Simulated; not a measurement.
# LuP: the cell at several levels of theory

Aim: relax LuP (honeycomb monolayer) with PBE, r2SCAN, PBEsol, LDA and HSE06 and see how far the functionals disagree on the cell. This is a trial cell built on a prototype, not taken from a measured structure, and it needn't be the compound's ground state.

The runs shown are made with an electronic-structure code. PAW datasets, plane waves, zero pressure. The calculation is spin-unpolarised, and the structure need not be a phase that has been made.

**1. The structure to begin with**

The sheet's in-plane cell has a = 4.656 Å, b = 4.656 Å (γ = 120.0°), and its outermost atoms lie 0.40 Å apart along the normal. Around Lu lie 3 P at 2.72 Å; around P lie 3 Lu at 2.72 Å.

As a file:

```
CELL_PARAMETERS angstrom
4.65634 0.00000 0.00000
-2.32817 4.03251 0.00000
0.00000 0.00000 16.00000
ATOMIC_POSITIONS crystal
Lu 0.33333 0.66667 0.50000
P 0.66667 0.33333 0.52500
```
The sheet repeats along a and b alone.

**2. Relaxing with PBE**

The input, input.yaml:

```yaml
crystal:
  lattice:
    - [4.6563405674, 0.0, 0.0]
    - [-2.3281702837, 4.03250922, 0.0]
    - [0.0, 0.0, 16.0]
  atoms:
    - { symbol: Lu, position: [0.3333333333, 0.6666666667, 0.5] }
    - { symbol: P, position: [0.6666666667, 0.3333333333, 0.525] }
  periodic: [true, true, false]
kpoints:
  mp_grid: { grid: [6, 6, 1] }
hamiltonian:
  xc: pbe
scf:
  occupations: { method: fermi_dirac, width: 0.02 }
relax:
  f_tol: 0.005
  cell: {}
```

Log:

```text
Warning: crystal.periodic: the lattice vector that does not repeat stood 0.000° off the slab's normal, 16.000 Å along it as the deck builds it. The run solves the slab on a vector along the normal, 24.600 Å long, with every atom where it was (on the deck's vector they left 15.60 Å outside them, and the widest stretch free of ions among them is 0.40 Å). A fractional position that the run reports is one of the run's cell, which starts as this one, and not of the deck's: it goes into a deck with that cell's vectors. The slab on that cell runs as it stands in a deck that lists each atom with its symbol and moment, types crystal.periodic and leaves out crystal.checkpoint, crystal.saddle_side, crystal.structure_sha256, crystal.space_group, crystal.setting, crystal.reduce_to_primitive, crystal.supercell, crystal.defects and each atom's wyckoff. Where those keys changed the vectors of the plane, lay the indices of each lattice_plane and lattice_line anew on these rows. Along the normal they count this vector already. An outside_sphere can name other atoms there (type this run's as sites). In the order of the run's atom list the slab is: crystal.lattice: [[4.6563405674, 0.0, 0.0], [-2.3281702837, 4.03250922, 0.0], [0.0, -0.0, 24.6]]; position: [0.33333333330000003, 0.6666666667000001, 0.32520325203252026]; position: [0.6666666667, 0.3333333333, 0.3414634146341463];
crystal.periodic: the lattice vector that does not repeat stood 0.000° off the slab's normal, 16.000 Å along it as the deck builds it. The run solves the slab on a vector along the normal, 24.600 Å long, with every atom where it was (on the deck's vector they left 15.60 Å outside them, and the widest stretch free of ions among them is 0.40 Å). A fractional position that the run reports is one of the run's cell, which starts as this one, and not of the deck's: it goes into a deck with that cell's vectors. The slab on that cell runs as it stands in a deck that lists each atom with its symbol and moment, types crystal.periodic and leaves out crystal.checkpoint, crystal.saddle_side, crystal.structure_sha256, crystal.space_group, crystal.setting, crystal.reduce_to_primitive, crystal.supercell, crystal.defects and each atom's wyckoff. Where those keys changed the vectors of the plane, lay the indices of each lattice_plane and lattice_line anew on these rows. Along the normal they count this vector already. An outside_sphere can name other atoms there (type this run's as sites). In the order of the run's atom list the slab is: crystal.lattice: [[4.6563405674, 0.0, 0.0], [-2.3281702837, 4.03250922, 0.0], [0.0, -0.0, 24.6]]; position: [0.33333333330000003, 0.6666666667000001, 0.32520325203252026]; position: [0.6666666667, 0.3333333333, 0.3414634146341463];
Engine: dft, x86_64-unknown-linux-gnu
Pseudopotentials: kind: paw
Pseudopotential: Lu, paw, valence charge 25, recommended cutoff 420 eV (normal), Lu.paw
Pseudopotential: P, paw, valence charge 5, recommended cutoff 420 eV (normal), P.paw
Functional definition: PBE
  parameter kappa = 0.804
  parameter beta = 0.06672455060314922
  exchange = pbe_x(kappa = kappa, mu = beta*pi^2/3)
  correlation = pbe_c(beta = beta)
Crystal: 2 atoms, lattice volume = 461.908 Å³
Basis set: ecut = 420 eV, 9065 PW (Γ), exchange–correlation on 64×64×360 points (8 copies of the dense FFT grid, shifted against one another)
Bands: 19, of which v1, the nominal top of the filled ones, is band 15 counted from 1 (14 counted from 0)
Symmetry: 6 space group operations
Space group: P3m1 (ITA 156), of the structure as read, at distance tolerance 7.7e-5 Å
k-points: 7 of 36 (time reversal used)
Non-local potential: Lu, projectors of the file, l = 0: 3, l = 1: 2, l = 2: 2, l = 3: 3
Non-local potential: P, projectors of the file, l = 0: 2, l = 1: 2, l = 2: 2
PAW form: soft (Blöchl's): semilocal exchange-correlation on the pseudo side does not see the compensation charge
PAW one-centre angular grid: Lu, 590 points (default); XC on 64 Gauss nodes
PAW one-centre angular grid: P, 110 points (default); XC on 64 Gauss nodes
Initial density: superposition of atomic densities (neutral atoms: chi_scale 0, normalization atom), corrected by the library's trained network
Initial wavefunctions: pseudopotential atomic-orbital guess
Functional: x = pbe(κ = 0.804, μ = 0.2195149727645171), c = pbe(β = 0.06672455060314922)
SCF iter   1: F=—  HF=-15488.512866 eV  |F-HF|=—  |Δ(HF+E_count)|=         —  Δρ=1.15e-3  dr2=7.82e-3  ethr=1.77e-3  ⟨swp⟩=10.1  Hψ=935  notcnv=0
preconditioner: auto → Resta (q_TF=auto, 1.730 Å⁻¹)  ε∞=2.3  [insulator: Δε(μ)=1.550 eV  Ē_g=7.007 eV  σ=0.020 eV  W_gap=1.00  n_scr=42 (ndim 8)  ℏωp=8.1 eV  f_vac=0.798  D(μ)=0.00/eV (n_scr^D=0)  ε∞_Penn≈2.3  vacuum switching on, ρ_ref=3.6e-3 e/Å³]
SCF iter   2: F=—  HF=-15488.519745 eV  |F-HF|=—  |Δ(HF+E_count)|=   6.88e-3  Δρ=6.38e-4  dr2=2.43e-3  ethr=2.61e-5  ⟨swp⟩=3.9  Hψ=411  notcnv=0
SCF iter   3: F=—  HF=-15488.521853 eV  |F-HF|=—  |Δ(HF+E_count)|=   2.11e-3  Δρ=3.06e-4  dr2=1.50e-3  ethr=8.12e-6  ⟨swp⟩=2.4  Hψ=245  notcnv=0
SCF iter   4: F=—  HF=-15488.521596 eV  |F-HF|=—  |Δ(HF+E_count)|=   2.58e-4  Δρ=7.76e-5  dr2=5.25e-5  ethr=5.01e-6  ⟨swp⟩=2.4  Hψ=240  notcnv=0
SCF iter   5: F=—  HF=-15488.521620 eV  |F-HF|=—  |Δ(HF+E_count)|=   2.41e-5  Δρ=4.00e-5  dr2=1.12e-5  ethr=1.75e-7  ⟨swp⟩=3.0  Hψ=264  notcnv=0
SCF iter   6: F=—  HF=-15488.521625 eV  |F-HF|=—  |Δ(HF+E_count)|=   5.54e-6  Δρ=1.53e-5  dr2=1.45e-6  ethr=3.74e-8  ⟨swp⟩=3.0  Hψ=277  notcnv=0
SCF iter   7: F=—  HF=-15488.521628 eV  |F-HF|=—  |Δ(HF+E_count)|=   3.09e-6  Δρ=5.81e-6  dr2=1.53e-7  ethr=4.82e-9  ⟨swp⟩=2.6  Hψ=236  notcnv=0
SCF iter   8: F=-15488.521629 eV  HF=-15488.521629 eV  |F-HF|=2.80e-8  |Δ(HF+E_count)|=   3.85e-7  Δρ=1.87e-6  dr2=1.90e-8  ethr=3.33e-10  ⟨swp⟩=6.3  Hψ=638  notcnv=0
SCF 1 converged in 8 iterations: F = -15488.521629 eV  dr2 = 1.90e-8
relax step   1: F+E_penalty+E_count = -15488.52162881 eV  Δ(F+E_penalty+E_count) = +0.000e0 eV  max|allowed force component| = 5.736e-1 eV/Å  Δτ_max = 0.0000 Å  P = -3.245 N/m  Ω = 461.908 Å³  fix = [c, alpha, beta]  reactions: c -0.000 N/m  (8 SCF iters, dr2 threshold 1.00e-7 eV, accepted)
Crystal: 2 atoms, lattice volume = 439.436 Å³
Basis set: ecut = 420 eV, 8585 PW (Γ), exchange–correlation on 64×64×360 points (8 copies of the dense FFT grid, shifted against one another)
Initial density: handed on by an earlier stage of this run
Initial wavefunctions: those handed on with the density
iter 1 solved again at ethr=1.05e-3 eV; its pass at ethr=3.10e-3 eV (dr2=3.16e-1 eV) is discarded
SCF iter   1: F=—  HF=-15488.800950 eV  |F-HF|=—  |Δ(HF+E_count)|=         —  Δρ=5.17e-3  dr2=3.15e-1  ethr=1.05e-3  ⟨swp⟩=1.9  Hψ=1133  notcnv=0
preconditioner: auto → Resta (q_TF=auto, 1.744 Å⁻¹)  ε∞=2.3  [insulator: Δε(μ)=2.020 eV  Ē_g=7.238 eV  σ=0.020 eV  W_gap=1.00  n_scr=42 (ndim 8)  ℏωp=8.3 eV  f_vac=0.802  D(μ)=0.00/eV (n_scr^D=0)  ε∞_Penn≈2.3  vacuum switching on, ρ_ref=3.8e-3 e/Å³]
SCF iter   2: F=—  HF=-15488.740480 eV  |F-HF|=—  |Δ(HF+E_count)|=   6.05e-2  Δρ=2.56e-3  dr2=3.06e-2  ethr=1.05e-3  ⟨swp⟩=3.9  Hψ=255  notcnv=0
SCF iter   3: F=—  HF=-15488.742796 eV  |F-HF|=—  |Δ(HF+E_count)|=   2.32e-3  Δρ=1.15e-3  dr2=9.35e-3  ethr=1.02e-4  ⟨swp⟩=4.7  Hψ=336  notcnv=0
SCF iter   4: F=—  HF=-15488.742504 eV  |F-HF|=—  |Δ(HF+E_count)|=   2.92e-4  Δρ=4.15e-4  dr2=7.86e-4  ethr=3.12e-5  ⟨swp⟩=5.6  Hψ=331  notcnv=0
SCF iter   5: F=—  HF=-15488.743152 eV  |F-HF|=—  |Δ(HF+E_count)|=   6.49e-4  Δρ=2.52e-4  dr2=2.30e-4  ethr=2.62e-6  ⟨swp⟩=3.1  Hψ=354  notcnv=0
SCF iter   6: F=—  HF=-15488.742964 eV  |F-HF|=—  |Δ(HF+E_count)|=   1.89e-4  Δρ=7.44e-5  dr2=2.70e-5  ethr=7.68e-7  ⟨swp⟩=2.4  Hψ=251  notcnv=0
SCF iter   7: F=—  HF=-15488.742983 eV  |F-HF|=—  |Δ(HF+E_count)|=   1.98e-5  Δρ=2.57e-5  dr2=3.57e-6  ethr=8.99e-8  ⟨swp⟩=3.1  Hψ=256  notcnv=0
SCF iter   8: F=—  HF=-15488.742987 eV  |F-HF|=—  |Δ(HF+E_count)|=   3.84e-6  Δρ=7.04e-6  dr2=2.28e-7  ethr=1.19e-8  ⟨swp⟩=2.3  Hψ=214  notcnv=0
SCF iter   9: F=-15488.742987 eV  HF=-15488.742987 eV  |F-HF|=5.31e-10  |Δ(HF+E_count)|=   2.59e-7  Δρ=2.67e-6  dr2=1.99e-8  ethr=6.67e-10  ⟨swp⟩=6.7  Hψ=683  notcnv=0
SCF 2 converged in 9 iterations: F = -15488.742987 eV  dr2 = 1.99e-8
relax step   2: F+E_penalty+E_count = -15488.74298748 eV  Δ(F+E_penalty+E_count) = -2.214e-1 eV  max|allowed force component| = 8.153e-3 eV/Å  Δτ_max = 0.1946 Å  P = -1.151 N/m  Ω = 439.436 Å³  energy of the carried Pulay correction = +5.909e-4 eV  fix = [c, alpha, beta]  reactions: c -0.000 N/m  (9 SCF iters, dr2 threshold 2.00e-7 eV, accepted)
Crystal: 2 atoms, lattice volume = 427.697 Å³
Basis set: ecut = 420 eV, 8429 PW (Γ), exchange–correlation on 64×64×360 points (8 copies of the dense FFT grid, shifted against one another)
iter 1 solved again at ethr=2.00e-5 eV; its pass at ethr=3.10e-3 eV (dr2=5.99e-3 eV) is discarded
SCF iter   1: F=—  HF=-15488.764624 eV  |F-HF|=—  |Δ(HF+E_count)|=         —  Δρ=7.26e-4  dr2=6.24e-3  ethr=2.00e-5  ⟨swp⟩=3.1  Hψ=1072  notcnv=0
preconditioner: auto → Resta (q_TF=auto, 1.752 Å⁻¹)  ε∞=2.4  [insulator: Δε(μ)=1.842 eV  Ē_g=7.087 eV  σ=0.020 eV  W_gap=1.00  n_scr=42 (ndim 8)  ℏωp=8.4 eV  f_vac=0.801  D(μ)=0.00/eV (n_scr^D=0)  ε∞_Penn≈2.4  vacuum switching on, ρ_ref=3.6e-3 e/Å³]
SCF iter   2: F=—  HF=-15488.762743 eV  |F-HF|=—  |Δ(HF+E_count)|=   1.88e-3  Δρ=2.86e-4  dr2=1.01e-3  ethr=2.00e-5  ⟨swp⟩=2.0  Hψ=238  notcnv=0
SCF iter   3: F=—  HF=-15488.762462 eV  |F-HF|=—  |Δ(HF+E_count)|=   2.82e-4  Δρ=1.50e-4  dr2=1.57e-4  ethr=3.37e-6  ⟨swp⟩=3.3  Hψ=290  notcnv=0
SCF iter   4: F=—  HF=-15488.762391 eV  |F-HF|=—  |Δ(HF+E_count)|=   7.04e-5  Δρ=5.90e-5  dr2=2.78e-5  ethr=5.22e-7  ⟨swp⟩=2.6  Hψ=262  notcnv=0
SCF iter   5: F=—  HF=-15488.762380 eV  |F-HF|=—  |Δ(HF+E_count)|=   1.10e-5  Δρ=2.52e-5  dr2=5.24e-6  ethr=9.27e-8  ⟨swp⟩=2.6  Hψ=255  notcnv=0
SCF iter   6: F=—  HF=-15488.762382 eV  |F-HF|=—  |Δ(HF+E_count)|=   1.66e-6  Δρ=7.27e-6  dr2=6.62e-7  ethr=1.75e-8  ⟨swp⟩=3.0  Hψ=219  notcnv=0
SCF iter   7: F=-15488.762382 eV  HF=-15488.762382 eV  |F-HF|=2.47e-8  |Δ(HF+E_count)|=   3.12e-9  Δρ=2.93e-6  dr2=3.93e-8  ethr=6.67e-10  ⟨swp⟩=7.1  Hψ=695  notcnv=0
SCF 3 converged in 7 iterations: F = -15488.762382 eV  dr2 = 3.93e-8
relax step   3: F+E_penalty+E_count = -15488.76238198 eV  Δ(F+E_penalty+E_count) = -1.939e-2 eV  max|allowed force component| = 2.443e-3 eV/Å  Δτ_max = 0.0024 Å  P = -0.101 N/m  Ω = 427.697 Å³  energy of the carried Pulay correction = +9.115e-4 eV  fix = [c, alpha, beta]  reactions: c -0.000 N/m  (7 SCF iters, dr2 threshold 2.00e-7 eV, accepted)
Crystal: 2 atoms, lattice volume = 426.586 Å³
Basis set: ecut = 420 eV, 8381 PW (Γ), exchange–correlation on 64×64×360 points (8 copies of the dense FFT grid, shifted against one another)
iter 1 solved again at ethr=2.35e-7 eV; its pass at ethr=3.10e-3 eV (dr2=7.06e-5 eV) is discarded
SCF iter   1: F=—  HF=-15488.762572 eV  |F-HF|=—  |Δ(HF+E_count)|=         —  Δρ=7.53e-5  dr2=6.72e-5  ethr=2.35e-7  ⟨swp⟩=3.9  Hψ=1046  notcnv=0
preconditioner: auto → Resta (q_TF=auto, 1.753 Å⁻¹)  ε∞=2.4  [insulator: Δε(μ)=1.768 eV  Ē_g=7.061 eV  σ=0.020 eV  W_gap=1.00  n_scr=42 (ndim 8)  ℏωp=8.4 eV  f_vac=0.803  D(μ)=0.00/eV (n_scr^D=0)  ε∞_Penn≈2.4  vacuum switching on, ρ_ref=3.6e-3 e/Å³]
SCF iter   2: F=—  HF=-15488.762547 eV  |F-HF|=—  |Δ(HF+E_count)|=   2.46e-5  Δρ=2.99e-5  dr2=1.03e-5  ethr=2.24e-7  ⟨swp⟩=2.0  Hψ=210  notcnv=0
SCF iter   3: F=—  HF=-15488.762551 eV  |F-HF|=—  |Δ(HF+E_count)|=   3.45e-6  Δρ=1.46e-5  dr2=1.76e-6  ethr=3.42e-8  ⟨swp⟩=2.6  Hψ=258  notcnv=0
SCF iter   4: F=—  HF=-15488.762550 eV  |F-HF|=—  |Δ(HF+E_count)|=   6.02e-7  Δρ=6.63e-6  dr2=3.01e-7  ethr=5.86e-9  ⟨swp⟩=2.6  Hψ=258  notcnv=0
SCF iter   5: F=—  HF=-15488.762550 eV  |F-HF|=—  |Δ(HF+E_count)|=   1.30e-7  Δρ=2.62e-6  dr2=6.19e-8  ethr=1.00e-9  ⟨swp⟩=2.9  Hψ=280  notcnv=0
SCF iter   6: F=-15488.762550 eV  HF=-15488.762550 eV  |F-HF|=1.58e-10  |Δ(HF+E_count)|=   2.98e-8  Δρ=1.10e-6  dr2=1.37e-8  ethr=7.94e-11  ⟨swp⟩=6.9  Hψ=686  notcnv=0
SCF 4 converged in 6 iterations: F = -15488.762550 eV  dr2 = 1.37e-8
relax step   4: F+E_penalty+E_count = -15488.76255022 eV  Δ(F+E_penalty+E_count) = -1.682e-4 eV  max|allowed force component| = 1.621e-3 eV/Å  Δτ_max = 0.0009 Å  P = +0.007 N/m  Ω = 426.586 Å³  energy of the carried Pulay correction = +9.423e-4 eV  fix = [c, alpha, beta]  reactions: c +0.000 N/m  (6 SCF iters, dr2 threshold 2.38e-8 eV, accepted)
Basis set: ecut = 420 eV, 8381 PW (Γ), exchange–correlation on 60×60×360 points (8 copies of the dense FFT grid, shifted against one another)
Initial wavefunctions: pseudopotential atomic-orbital guess (no wavefunctions were taken with the density)
iter 1 solved again at ethr=1.99e-7 eV; its pass at ethr=3.10e-3 eV (dr2=5.96e-5 eV) is discarded
SCF iter   1: F=—  HF=-15488.761804 eV  |F-HF|=—  |Δ(HF+E_count)|=         —  Δρ=3.01e-5  dr2=4.93e-7  ethr=1.99e-7  ⟨swp⟩=6.1  Hψ=1576  notcnv=0
preconditioner: auto → Resta (q_TF=auto, 1.753 Å⁻¹)  ε∞=2.4  [insulator: Δε(μ)=1.760 eV  Ē_g=7.059 eV  σ=0.020 eV  W_gap=1.00  n_scr=42 (ndim 8)  ℏωp=8.4 eV  f_vac=0.803  D(μ)=0.00/eV (n_scr^D=0)  ε∞_Penn≈2.4  vacuum switching on, ρ_ref=3.6e-3 e/Å³]
SCF iter   2: F=—  HF=-15488.761739 eV  |F-HF|=—  |Δ(HF+E_count)|=   6.48e-5  Δρ=1.97e-5  dr2=6.41e-7  ethr=1.64e-9  ⟨swp⟩=3.0  Hψ=342  notcnv=0
SCF iter   3: F=—  HF=-15488.761739 eV  |F-HF|=—  |Δ(HF+E_count)|=   7.91e-8  Δρ=1.14e-5  dr2=8.34e-8  ethr=1.64e-9  ⟨swp⟩=3.0  Hψ=289  notcnv=0
SCF iter   4: F=—  HF=-15488.761739 eV  |F-HF|=—  |Δ(HF+E_count)|=   2.46e-7  Δρ=2.93e-6  dr2=5.66e-9  ethr=2.78e-10  ⟨swp⟩=2.7  Hψ=268  notcnv=0
SCF iter   5: F=—  HF=-15488.761739 eV  |F-HF|=—  |Δ(HF+E_count)|=   2.06e-8  Δρ=6.64e-7  dr2=9.52e-10  ethr=1.89e-11  ⟨swp⟩=2.7  Hψ=251  notcnv=0
SCF iter   6: F=—  HF=-15488.761739 eV  |F-HF|=—  |Δ(HF+E_count)|=   1.00e-9  Δρ=1.15e-7  dr2=1.05e-10  ethr=3.17e-12  ⟨swp⟩=2.6  Hψ=253  notcnv=0
SCF iter   7: F=-15488.761739 eV  HF=-15488.761739 eV  |F-HF|=2.18e-11  |Δ(HF+E_count)|=  1.09e-11  Δρ=4.19e-8  dr2=9.20e-12  ethr=1.00e-12  ⟨swp⟩=9.0  Hψ=1111  notcnv=0
SCF 5 converged in 7 iterations: F = -15488.761739 eV  dr2 = 9.20e-12
relax step   5: F+E_penalty+E_count = -15488.76173897 eV  Δ(F+E_penalty+E_count) = +8.113e-4 eV  max|allowed force component| = 1.595e-3 eV/Å  Δτ_max = 0.0000 Å  P = +0.004 N/m  Ω = 426.586 Å³  fix = [c, alpha, beta]  reactions: c +0.000 N/m  stress off target by 3.92e-3 N/m on what of the cell is left free  SCF on the basis re-selected at this cell (its energy is not comparable with the rows above)  (7 SCF iters)
basis re-selected at this cell: Δ(F+E_penalty+E_count) = +8.113e-4 eV, ΔP = -0.003 N/m vs the last step (what re-selecting the basis moved, of the pressure what is left beyond the Pulay correction that the steps carried, after the strain that the cell walked since its last selection, with what the two solves' SCF thresholds leave and, on support functions, any second-order correction that the steps lacked; it is no measure of the basis error at this ecutwfc). The dense FFT grid was sized anew with the basis: this SCF ran on 30×30×180 points, the steps before it on 32×32×180, so part of this shift can come from that change (see relax.cell in the input reference). This SCF's stress stands 3.92e-3 N/m from its target on what of the cell is left free (relax.cell.stress_2d_tol is 5.00e-2 N/m) and its largest allowed force component is 1.59e-3 eV/Å (relax.f_tol is 5.00e-3 eV/Å): within both
SCF converged after 7 iterations
Free energy (F): -15488.761739 eV
Harris-Foulkes:  -15488.761739 eV  (|F-HF|=2.18e-11)
Internal energy: -15488.761739 eV  (E = F + TS)
E sigma→0 (E₀):  -15488.761739 eV
Fermi energy:    -3.799449 eV
--- Per-component energies (eV) ---
  E_band       = -494.470759
  E_kinetic    = 486.052097
  E_local      = -33933.178057  (includes V_loc(G=0)·N_el)
  E_nonlocal   = 611.382888
  E_hartree    = 16156.616898
  E_xc         = -278.425084
  E_vxc        = -317.162778  (∫ρ·V_xc dr)
  E_paw        = -7943.662242  (= ΣΔE_a)
  E_vpaw       = 345.201324  (= ΣTr[D̂ρ^β])
  E_aug_tail   = 0.000037  (compensation charges beyond the density's cutoff)
  E_ewald      = 9412.451724
  E_smearing   = -0.000000  (= −TS)
  E_closure    = 0.000000  (closes the sum)
  Σ components = -15488.761739   (vs F -15488.761739, Δ=0.00e0)
--- Forces (eV/Å), atoms counted from 1 ---
  atom   1  Lu     0.00000000    -0.00000000     0.00159602
  atom   2  P      0.00000000     0.00000000    -0.00159396
  max |Σ_I F_I| component: 2.06e-6 eV/Å
--- 2D stress c σ (N/m, compression-positive) ---
        0.003922       0.000000       0.000000
        0.000000       0.003922       0.000000
        0.000000       0.000000       0.000000
  P = ½ c Tr σ = 0.0039 N/m
--- Band table (eV; the first three rows and the last of 7) ---
  k-point 0: bands = ["-60.4409", "-31.4085", "-30.9862", "-30.9862", "-13.2390", "-9.2511", "-9.2209", "-9.2209", "-9.1516", "-9.1516", "-9.0442", "-9.0266", "-5.7540", "-5.7540", "-5.0062", "-2.9303", "-0.9585", "-0.9585", "-0.4136"]
  k-point 1: bands = ["-60.4408", "-31.4079", "-30.9956", "-30.9883", "-13.0713", "-9.2483", "-9.2222", "-9.2200", "-9.1528", "-9.1504", "-9.0508", "-9.0311", "-6.0828", "-5.5357", "-5.0260", "-2.6647", "-1.0853 (-1.0852°)", "-0.9589", "-0.0883"]
  k-point 2: bands = ["-60.4406", "-31.4066", "-31.0142", "-30.9924", "-12.7083", "-9.2424", "-9.2248", "-9.2165", "-9.1554", "-9.1479", "-9.0624", "-9.0535", "-6.5238", "-5.0570", "-5.0170", "-2.2019", "-1.3130", "-1.1603", "-0.9610"]
  k-point 6: bands = ["-60.4405", "-31.4056", "-31.0181", "-31.0055", "-12.4078", "-9.2377", "-9.2311", "-9.1977", "-9.1565", "-9.1477", "-9.1103", "-9.0610", "-6.3697", "-5.1998", "-5.0154", "-2.3801", "-2.2394", "-1.8017", "0.2680"]
  ° read free of the cell's end (the report's vacuum.weakly_bound_levels)
--- Relaxed structure (4 steps of the walk, 4 accepted, 1 SCFs on fresh bases) ---
  F+E_penalty+E_count = -15488.76173897 eV   max|allowed force component| = 1.595e-3 eV/Å   (the final SCF, on the basis selected at the relaxed cell)
  cell:  # Å, volume = 426.5856 Å³
    - [4.474764748167237, -6.719655173382118e-18, -2.2147184163205235e-80]
    - [-2.2373823740836185, 3.875259947871903, -6.307725666307635e-80]
    - [-1.1700620316133733e-79, -4.523513226114718e-79, 24.6]
  atoms:
    - { symbol: Lu, position: [0.3333333333333333, 0.6666666666666667, 0.33324930368005073] }
    - { symbol: P, position: [0.6666666666666667, 0.33333333333333337, 0.33341736298661595] }
```

Run time: 4.5 s. Hardware: 1 × NVIDIA H100 80GB HBM3 with 2 threads of AMD EPYC 7R13 (Zen 3), shared host; peak host memory 1.4 GiB.

The path of the relaxation:

```
step  energy change (meV/atom)  largest force (eV/Å)  area (Å²/atom)
   1                       0.0                0.5736           9.388
   2                    -110.7                0.0082           8.932
   3                    -120.4                0.0024           8.693
   4                    -120.5                0.0016           8.670
   5                    -120.1                0.0016           8.670
```

The table lists every geometry solved, with passes on a fresh basis, whose energies don't compare exactly with the rows above.

|  | before | after | change |
| --- | --- | --- | --- |
| a (Å) | 4.656 | 4.475 | -3.90 % |
| area (Å²/atom) | 9.388 | 8.670 | -7.65 % |
| shortest distance (Å) | 2.718 | 2.584 | -4.95 % |
| thickness (Å) | 0.400 | 0.004 | -0.396 Å |

(Part 1 of 2 ends here.)
